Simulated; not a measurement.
## Relaxation: VF2

input.yaml:

```yaml
crystal:
  lattice:
    - [4.96022087, 0.0, 0.0]
    - [0.0, 4.96022087, 0.0]
    - [0.0, 0.0, 3.2606095]
  atoms:
    - { symbol: V, position: [0.0, 0.0, 0.0], spin: 2.0 }
    - { symbol: V, position: [0.5, 0.5, 0.5], spin: -2.0 }
    - { symbol: F, position: [0.304, 0.304, 0.0] }
    - { symbol: F, position: [0.696, 0.696, 0.0] }
    - { symbol: F, position: [0.804, 0.196, 0.5] }
    - { symbol: F, position: [0.196, 0.804, 0.5] }
kpoints:
  mp_grid: { grid: [5, 5, 7], shift: [0, 0, 0] }
magnetization:
  spin_polarized: true
scf:
  occupations: { method: gaussian, width: 0.0139 }
  lower_state_search: "off"
hamiltonian:
  pseudopotentials: { kind: paw }
  xc: pbe
  hubbard:
    sites: [{ species: V, l: d, u_eff: 6.54 }]
    projectors: all-electron-ortho-atomic
basis:
  ecutwfc: 420
  fft_grid_basis: typed
relax:
  max_steps: 40
  cell: { p_target: 0.0 }
output:
  forces: true
  stress: true
  eigenvalues: true
  bader: true
  populations: true
  elf: true
  write_potential: true
  volumetric_format: npy
  dos:
    e_range: [-12, 8]
    de: 0.05
    projected: { site_lists: { F: [F], V: [V] } }
  write_density: true
checkpoint:
  read: saved_state
```

Run with:

```bash
dft run input.yaml --threads 2 --pin off --max-ram 4096MiB --backend cpu --events-out ev --progress --plain --runs-dir out
```

Origin of the cell: a known structure type with other elements, at an estimated volume, so it need not be a known compound.

The saved state is a converged single point of the same cell, with its larger moments on V1 up, V2 down.

Output (shortened):

```
V: projections on atomic orbitals take those of the free atom [Ne] 3s2 3p6 3d3 4s2, of charge +0.00 (hamiltonian.pseudopotentials.projection_atoms); the dataset's partial waves leave at most […]
F: projections on atomic orbitals take those of the free atom [He] 2s2 2p5, of charge +0.00 (hamiltonian.pseudopotentials.projection_atoms); the dataset's partial waves leave at most 1.6e-8 o […]
Pseudopotentials: kind: paw
Pseudopotential: V, paw, valence charge 13, recommended cutoff 420 eV (normal), V.paw
Pseudopotential: F, paw, valence charge 7, recommended cutoff 420 eV (normal), F.paw
Functional definition: PBE
  exchange = pbe_x(kappa = kappa, mu = beta*pi^2/3)
  correlation = pbe_c(beta = beta)
Crystal: 6 atoms, lattice volume = 80.223 Å³
Basis set: ecut = 420 eV, 1575 PW (Γ), exchange–correlation on 72×72×48 points (8 copies of the dense FFT grid, shifted against one another)
Bands: 35, of which v1, the nominal top of the filled ones, is band 27 counted from 1 (26 counted from 0)
[… 10 lines left out …]
Starting moments: Σ|m| = 4 μB on 2 of 6 sites; this step starts from the density that it was given
Functional: x = pbe(κ = 0.804, μ = 0.219515), c = pbe(β = 0.066725)
SCF iter   1: F=—  HF=-9058.731479 eV  Δρ=8.36e-3  dr2=8.92e-3  dr2_m=1.95e-2  M=0.000 μB ∫|m|=6.025 μB
SCF iter   2: F=—  HF=-9058.865155 eV  Δρ=4.75e-3  dr2=4.79e-3  dr2_m=3.67e-4  M=0.000 μB ∫|m|=6.027 μB
SCF iter   3: F=—  HF=-9058.999936 eV  Δρ=1.02e-3  dr2=3.74e-4  dr2_m=2.21e-5  M=0.000 μB ∫|m|=6.033 μB  defer=4
SCF iter   4: F=—  HF=-9059.007760 eV  Δρ=2.81e-4  dr2=1.00e-4  dr2_m=1.39e-6  M=0.000 μB ∫|m|=6.035 μB  defer=4
SCF iter   5: F=—  HF=-9059.007870 eV  Δρ=8.43e-5  dr2=8.09e-6  dr2_m=1.93e-7  M=0.000 μB ∫|m|=6.035 μB  defer=4
SCF iter   6: F=—  HF=-9059.007892 eV  Δρ=2.92e-5  dr2=1.07e-6  dr2_m=1.16e-7  M=0.000 μB ∫|m|=6.035 μB  defer=4
SCF iter   7: F=—  HF=-9059.007892 eV  Δρ=1.16e-5  dr2=2.16e-7  dr2_m=2.11e-9  M=0.000 μB ∫|m|=6.035 μB  defer=4
SCF iter   8: F=—  HF=-9059.007893 eV  Δρ=5.33e-6  dr2=2.68e-8  dr2_m=6.10e-10  M=0.000 μB ∫|m|=6.035 μB
SCF iter   9: F=-9059.007893 eV  HF=-9059.007893 eV  Δρ=3.48e-6  dr2=9.79e-9  dr2_m=4.43e-10  M=0.000 μB ∫|m|=6.035 μB
SCF iter  10: F=-9059.007893 eV  HF=-9059.007893 eV  Δρ=1.30e-6  dr2=2.29e-9  dr2_m=2.29e-10  M=0.000 μB ∫|m|=6.035 μB
relax step   1: F+E_penalty+E_count = -9059.007893 eV  Δ(F+E_penalty+E_count) = +0.000e0 eV  max|allowed force component| = 2.890e-3 eV/Å  Δτ_max = 0.0000 Å  P = +2.374 GPa  Ω = 80.223 Å³  (1 […]
relax step   2: F+E_penalty+E_count = -9059.025532 eV  Δ(F+E_penalty+E_count) = -1.764e-2 eV  max|allowed force component| = 2.337e-2 eV/Å  Δτ_max = 0.0133 Å  P = +0.829 GPa  Ω = 81.326 Å³  e […]
relax step   3: F+E_penalty+E_count = -9059.025341 eV  Δ(F+E_penalty+E_count) = +1.913e-4 eV  max|allowed force component| = 7.634e-3 eV/Å  Δτ_max = 0.0005 Å  P = +0.024 GPa  Ω = 81.950 Å³  e […]
relax step   4: F+E_penalty+E_count = -9059.025291 eV  Δ(F+E_penalty+E_count) = +4.970e-5 eV  max|allowed force component| = 1.803e-3 eV/Å  Δτ_max = 0.0007 Å  P = -0.006 GPa  Ω = 81.969 Å³  e […]
relax step   5: F+E_penalty+E_count = -9059.034361 eV  Δ(F+E_penalty+E_count) = -9.070e-3 eV  max|allowed force component| = 1.558e-3 eV/Å  Δτ_max = 0.0000 Å  P = +0.205 GPa  Ω = 81.969 Å³  stress off target by 4.14e-1 GPa […]
relax step   6: F+E_penalty+E_count = -9059.034023 eV  Δ(F+E_penalty+E_count) = +3.380e-4 eV  max|allowed force component| = 3.302e-4 eV/Å  Δτ_max = 0.0009 Å  P = +0.011 GPa  Ω = 82.123 Å³  e […]
relax step   7: F+E_penalty+E_count = -9059.034635 eV  Δ(F+E_penalty+E_count) = -6.121e-4 eV  max|allowed force component| = 5.454e-4 eV/Å  Δτ_max = 0.0000 Å  P = +0.017 GPa  Ω = 82.123 Å³  stress off target by 5.38e-2 GPa […]
relax step   8: F+E_penalty+E_count = -9059.034606 eV  Δ(F+E_penalty+E_count) = +2.929e-5 eV  max|allowed force component| = 3.241e-4 eV/Å  Δτ_max = 0.0004 Å  P = +0.001 GPa  Ω = 82.133 Å³  e […]
relax step   9: F+E_penalty+E_count = -9059.034556 eV  Δ(F+E_penalty+E_count) = +4.983e-5 eV  max|allowed force component| = 3.193e-4 eV/Å  Δτ_max = 0.0000 Å  P = +0.001 GPa  Ω = 82.133 Å³  stress off target by 5.24e-3 GPa […]
SCF 9 converged in 5 iterations: F = -9059.034556 eV  dr2 = 1.61e-11
basis re-selected at this cell: Δ(F+E_penalty+E_count) = +4.983e-5 eV, ΔP = -0.000 GPa vs the last step (what re-selecting the basis moved, of the pressure what is left beyond the Pulay corre […]
SCF converged after 5 iterations
Magnetization: 0.0000 μB (27.0000 up, 27.0000 down)
Absolute magnetization: 6.0403 μB (∫|ρ↑−ρ↓|, with the PAW one-centre terms)
Spin contamination: 3.0050 ħ² per cell (⟨S²⟩ above its minimum at these occupations)
Per-site moments (μB) at R_I (Å): [(2.336797, 0.884522), (-2.336797, 0.884522), (-0.002280, 0.884522), (-0.002280, 0.884522), (0.002280, 0.884522), (0.002280, 0.884522)]
Free energy (F): -9059.034556 eV
Harris-Foulkes:  -9059.034556 eV  (|F-HF|=3.82e-11)
Internal energy: -9059.034556 eV  (E = F + TS)
E sigma→0 (E₀):  -9059.034556 eV
Fermi energy:    6.864089 eV
--- Per-component energies (eV) ---
  E_band       = -670.472952
  E_kinetic    = 1490.349329
  E_local      = -5125.436694  (includes V_loc(G=0)·N_el)
  E_nonlocal   = 218.148124
  E_hartree    = 2083.575957
  E_xc         = -574.012385
  E_vxc        = -731.260096  (∫ρ·V_xc dr)
  E_hubbard    = 2.262104  (on-site DFT+U / exact-exchange correction)
  E_vhub       = -17.438431  (the Hubbard potential's part of the band-sum identity)
  E_paw        = -3037.047286  (= ΣΔE_a)
  E_vpaw       = -671.995903  (= ΣTr[D̂ρ^β])
  E_aug_tail   = 0.008835  (compensation charges beyond the density's cutoff)
  E_ewald      = -4116.882541
  E_smearing   = -0.000000  (= −TS)
  Σ components = -9059.034556   (vs F -9059.034556, Δ=0.00e0)
--- Forces (eV/Å), atoms counted from 1 ---
  atom   1  V      0.000000     0.000000     0.000000
  atom   2  V     -0.000000    -0.000000    -0.000000
  atom   3  F     -0.000319    -0.000319     0.000000
  atom   4  F      0.000319     0.000319    -0.000000
  atom   5  F     -0.000319     0.000319    -0.000000
  atom   6  F      0.000319    -0.000319     0.000000
  max |Σ_I F_I| component: 8.67e-19 eV/Å
--- Stress (GPa, compression-positive) ---
       -0.001395      -0.000005       0.000000
       -0.000005      -0.001395       0.000000
        0.000000       0.000000       0.005240
  P = ⅓ Tr σ = 0.0008 GPa (0.008 kbar)
Occupation matrices written to <dir>
--- Relaxed structure (6 steps of the walk, 6 accepted, 3 SCFs on fresh bases) ---
  F+E_penalty+E_count = -9059.034556 eV   max|allowed force component| = 3.193e-4 eV/Å   (the final SCF, on the basis selected at the relaxed cell)
  cell:  # Å, volume = 82.1333 Å³
    - [4.954281, 1.485e-7, 0.0]
    - [1.485e-7, 4.954281, 0.0]
    - [0.0, 0.0, 3.346249]
  atoms:
    - { symbol: V, position: [0.0, 0.0, 0.0] }
    - { symbol: V, position: [0.500000, 0.500000, 0.5] }
    - { symbol: F, position: [0.306048, 0.306048, 0.0] }
    - { symbol: F, position: [0.693952, 0.693952, 0.0] }
    - { symbol: F, position: [0.806048, 0.193952, 0.5] }
    - { symbol: F, position: [0.193952, 0.806048, 0.5] }
--- Löwdin populations: 6 sites ---
  site symbol       q [e]    m [muB]
     0      V     11.6654     2.9772
     1      V     11.6654    -2.9772
     2      F      7.6272    -0.0003
     3      F      7.6272    -0.0003
     4      F      7.6272     0.0003
     5      F      7.6272     0.0003
  spilling = 0.002967 (of n_electrons = 54.000000)
--- Bader charges: 6 sites ---
  site symbol  charge [e]  shift [e]    m [muB]
     0      V      1.6697     0.0027     2.7998
     1      V      1.6697     0.0027    -2.7998
     2      F     -0.8349     0.0014    -0.0283
     3      F     -0.8349     0.0014    -0.0283
     4      F     -0.8349     0.0014     0.0283
     5      F     -0.8349     0.0014     0.0283
  estimated error of the sums over rays = 1.4e-4 e
```

The starting structure.

Space group P4_2/mnm (No. 136); the run's cell has a = 4.960 Å, b = 4.960 Å, c = 3.261 Å, α = 90.00°, β = 90.00°, γ = 90.00°. Shortest distances: F–V 2.13 Å, F–F 2.75 Å, V–V 3.26 Å.

After:

Space group P4_2/mnm (No. 136); the run's cell has a = 4.954 Å, b = 4.954 Å, c = 3.346 Å, α = 90.00°, β = 90.00°, γ = 90.00°. Shortest distances: F–V 2.14 Å, F–F 2.72 Å, V–V 3.35 Å.

```
Free energy lowered by                                  : 4.4 meV/atom
Volume change                                           : 2.38 %
Final pressure                                          : 0.00 GPa
Relaxation steps listed                                 : 9
Gap on the mesh                                         : 4.47 eV
Site moments at the end (small spheres, which read low) : V1 +2.3, V2 -2.3 μB
Total moment                                            : 0.00 μB
```

Caveats: the magnetic state was chosen at the start cell and may not be the lowest after relaxing; the relaxation held the start's symmetry, so the end may be a saddle point.

Time: 87 s of wall time on 2 CPU thread(s) of a shared host, from a saved density.
